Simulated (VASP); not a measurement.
**The (1 0 0) face of MgAu in VASP**

How does the (1 0 0) face of MgAu behave as a surface? The start is a cell from a database of measured crystal structures.

Program: VASP 6.6.1. Level of theory: PBEsol; plane waves and PAW (Au, Mg), in the first sound run; inputs show where later runs differ. Results are calculated unless marked as measured.

The database entry behind the starting cell differs from later determinations by our own check (0.1 to 0.3 % short, probably kX units), so it need not match the best structure at ambient conditions.

## (1) Starting point

The structure is cubic, space group Pm-3m (No. 221). Conventional cell: a = 3.259 Å, b = 3.259 Å, c = 3.259 Å, α = 90.00°, β = 90.00°, γ = 90.00°. Nearest to Au lie 8 Mg at 2.82 Å. Mg has 8 Au at 2.82 Å nearest. Farther neighbours are not listed.

Coordinates:

```cif
data_structure
_symmetry_space_group_name_H-M 'Pm-3m'
_symmetry_Int_Tables_number 221
_cell_length_a 3.2590
_cell_length_b 3.2590
_cell_length_c 3.2590
_cell_angle_alpha 90.000
_cell_angle_beta 90.000
_cell_angle_gamma 90.000
_cell_volume 34.61
loop_
_atom_site_label
_atom_site_type_symbol
_atom_site_symmetry_multiplicity
_atom_site_Wyckoff_symbol
_atom_site_fract_x
_atom_site_fract_y
_atom_site_fract_z
_atom_site_occupancy
Au1 Au 1 a 0.00000 0.00000 0.00000 1
Mg1 Mg 1 b 0.50000 0.50000 0.50000 1
```

## (2) The bulk reference

The surface energy counts from the bulk crystal, run with the slab's cutoff and functional on a dense mesh.

Contents of INCAR:

```
SYSTEM = MgAu
PREC = Normal
ENCUT = 300
EDIFF = 1E-05
NELM = 120
ISMEAR = 1
SIGMA = 0.1
LREAL = .FALSE.
ALGO = Fast
GGA = PS
NBANDS = 12
LORBIT = 11
LWAVE = .FALSE.
LCHARG = .FALSE.
KPAR = 2
```

Contents of POSCAR:

```
MgAu
1.0
    3.2590000000      0.0000000000      0.0000000000
    0.0000000000      3.2590000000      0.0000000000
    0.0000000000      0.0000000000      3.2590000000
Au Mg
1 1
Direct
    0.0000000000      0.0000000000      0.0000000000
    0.5000000000      0.5000000000      0.5000000000
```

Contents of KPOINTS:

```
Automatic mesh
0
Gamma
13 13 13
0 0 0
```

Potentials, in the order of the species: Au and Mg (PBE family, release 64).

Run with:

```
> mpirun -np 2 vasp_std
```

What it wrote:

```text
[banner, memory and clock lines left out]
running    2 mpi-ranks, on    1 nodes
 distrk:  each k-point on    1 cores,    2 groups
 distr:  one band on    1 cores,    1 groups

 POSCAR found type information on POSCAR AuMg
 POSCAR found :  2 types and       2 ions
|                                                                             |
|               ----> ADVICE to this user running VASP <----                  |
|                                                                             |
|     You enforced a specific xc type in the INCAR file but a different       |
|     [... a line on the potential file left out ...]
|     I HOPE YOU KNOW WHAT YOU ARE DOING!                                     |
|                                                                             |

 LDA part: xc-table for (Slater+PW92), standard interpolation
 POSCAR, INCAR and KPOINTS ok, starting setup
 FFT: planning ... GRIDC
 FFT: planning ... GRID_SOFT
 FFT: planning ... GRID
 WAVECAR not read
 entering main loop
       N       E                     dE             d eps       ncg     rms          rms(c)
DAV:   1     0.265721477746E+02    0.26572E+02   -0.42213E+03  2368   0.557E+02
DAV:   2    -0.703948545455E+01   -0.33612E+02   -0.31514E+02  2316   0.133E+02
DAV:   3    -0.750537520873E+01   -0.46589E+00   -0.46361E+00  2376   0.141E+01
DAV:   4    -0.750696025015E+01   -0.15850E-02   -0.15849E-02  2224   0.101E+00
DAV:   5    -0.750697423080E+01   -0.13981E-04   -0.13981E-04  2392   0.989E-02    0.582E+00
RMM:   6    -0.690094634546E+01    0.60603E+00   -0.16940E+00  2020   0.995E+00    0.272E+00
RMM:   7    -0.687842521651E+01    0.22521E-01   -0.37495E-02  2137   0.151E+00    0.160E+00
RMM:   8    -0.686515399795E+01    0.13271E-01   -0.83179E-03  2066   0.681E-01    0.787E-02
RMM:   9    -0.686512035708E+01    0.33641E-04   -0.21372E-03  2241   0.348E-01    0.987E-02
RMM:  10    -0.686513343185E+01   -0.13075E-04   -0.35309E-04  2243   0.122E-01    0.360E-02
RMM:  11    -0.686513226959E+01    0.11623E-05   -0.74496E-05  1935   0.564E-02
   1 F= -.68651323E+01 E0= -.68651908E+01  d E =0.175477E-03
```

Elapsed: 2 s, on 2 MPI ranks of AMD EPYC 9R45, shared host; peak memory 0.19 GiB.

Lines that name or quote the potential files are left out of all logs, and their timing lines are given in words.

OUTCAR, selected parts (step 2):

```text
ion  position               nearest neighbor table
   1  0.000  0.000  0.000-   2 2.82   2 2.82   2 2.82   2 2.82   2 2.82   2 2.82   2 2.82   2 2.82

  LATTYP: Found a simple cubic cell.
 ALAT       =     3.2590000000

 Subroutine GETGRP returns: Found 48 space group operations
 (whereof 48 operations were pure point group operations)

The static configuration has the point symmetry O_h .

 Found     84 irreducible k-points:

   k-points           NKPTS =     84   k-points in BZ     NKDIM =     84   number of bands    NBANDS=     12

   dimension x,y,z NGX =    14 NGY =   14 NGZ =   14
   dimension x,y,z NGXF=    28 NGYF=   28 NGZF=   28

   ENCUT  =  300.0 eV  22.05 Ry    4.70 a.u.   4.60  4.60  4.60*2*pi/ulx,y,z

   NELECT =      13.0000    total number of electrons

 k-points in reciprocal lattice and weights: Automatic mesh
   0.00000000  0.00000000  0.00000000       0.000
   0.07692308  0.00000000  0.00000000       0.003
   0.15384615  0.00000000  0.00000000       0.003
   0.23076923  0.00000000  0.00000000       0.003
   0.30769231  0.00000000  0.00000000       0.003
   0.38461538  0.00000000  0.00000000       0.003
   0.46153846  0.00000000  0.00000000       0.003
   0.07692308  0.07692308  0.00000000       0.005
   0.15384615  0.07692308  0.00000000       0.011
[...]
0.46153846  0.46153846  0.38461538       0.011
   0.46153846  0.46153846  0.46153846       0.004

 average (electrostatic) potential at core
       1 -67.2638       2 -34.4554

 E-fermi :   6.7366

 k-point     1 :       0.0000    0.0000    0.0000
  band No.  band energies     occupation
    ...
      2       0.9309      2.00000
      3       0.9309      2.00000
      4       2.7059      2.00000
      5       2.7059      2.00000
      6       2.7059      2.00000
      7      12.1518      0.00000
      8      12.1518      0.00000
      9      12.1518      0.00000
     10      15.6662      0.00000
     11      15.6662      0.00000
    ...

 k-point     2 :       0.0769    0.0000    0.0000
  band No.  band energies     occupation
    ...
      2       0.9467      2.00000
      3       0.9764      2.00000
      4       2.6612      2.00000
      5       2.6612      2.00000
      6       2.7111      2.00000
      7      11.3215      0.00000
      8      12.2821      0.00000
      9      12.2821      0.00000
     10      15.5804      0.00000
     11      16.0937      0.00000
    ...

 k-point     3 :       0.1538    0.0000    0.0000
  band No.  band energies     occupation
    ...
      2       0.9907      2.00000
      3       1.1088      2.00000
      4       2.5395      2.00000
      5       2.5395      2.00000
      6       2.7255      2.00000
      7       9.7738      0.00000
      8      12.6551      0.00000
      9      12.6551      0.00000
     10      15.3441      0.00000
     11      16.4474      0.00000
    ...

  Total       -0.1007261     -0.1007261     -0.1007261      0.0000000     -0.0000000      0.0000000
  in kB       -4.6622930     -4.6622930     -4.6622930      0.0000000     -0.0000000      0.0000000
  external PRESSURE =      -4.6622930 kB  Pullay stress =       0.0000000 kB

  energy-cutoff  :      300.00
  volume of cell :       34.61
      direct lattice vectors                 reciprocal lattice vectors
     3.259000000  0.000000000  0.000000000     0.306842590  0.000000000  0.000000000
     0.000000000  3.259000000  0.000000000     0.000000000  0.306842590  0.000000000
     0.000000000  0.000000000  3.259000000     0.000000000  0.000000000  0.306842590

 POSITION                                       TOTAL-FORCE (eV/Angst)
 -----------------------------------------------------------------------------------
      0.00000      0.00000      0.00000         0.000000      0.000000      0.000000
      1.62950      1.62950      1.62950         0.000000      0.000000      0.000000
 -----------------------------------------------------------------------------------
    total drift:                               -0.000000     -0.000000     -0.000000

  FREE ENERGIE OF THE ION-ELECTRON SYSTEM (eV)
  ---------------------------------------------------
  free  energy   TOTEN  =        -6.8651322696 eV

  energy  without entropy=       -6.8653077469  energy(sigma->0) =       -6.86519076

 total charge
# of ion       s       p       d       tot
------------------------------------------
    1        0.697   0.352   8.675   9.723
    2        0.177   0.155   0.032   0.363
--------------------------------------------------
tot          0.874   0.506   8.707  10.086

[... 3 further parts left out ...]
```

This run has no spin polarisation. Its electron count is odd, so without a moment it is a metal by construction. The PAW data sets were made with PBE, which is usual practice but a small mismatch for other functionals.

This step gave:

| Property | Result |
| --- | --- |
| electronic cycles | 11 |
| electrons | 13 |
| free energy (TOTEN) | -6.865 eV |
| energy at zero smearing | -6.865 eV |
| Fermi energy | 6.737 eV |
| labelled metallic, from the levels on this mesh | yes |

Energy at zero smearing: -6.86519 eV.

[end of part 1 of 4]

[Lines on the potential files, build, host, timing and source positions are cut from VASP's logs without a mark.]

[Logs are printed without paths, hosts, clocks, repeated set-up lines and the standing remarks that a program may print on its own settings, such as how far it seeks lower states.]

[Hosts, paths, dates, database ids (printed as entryN), source tags and the programs' standing remarks are cut or masked in the printed files.]

[In band tables of VASP the shares of atoms and orbitals are scaled to a sum of 1 inside the atoms' spheres.]

[Runs that stopped without an error message from VASP are left out.]
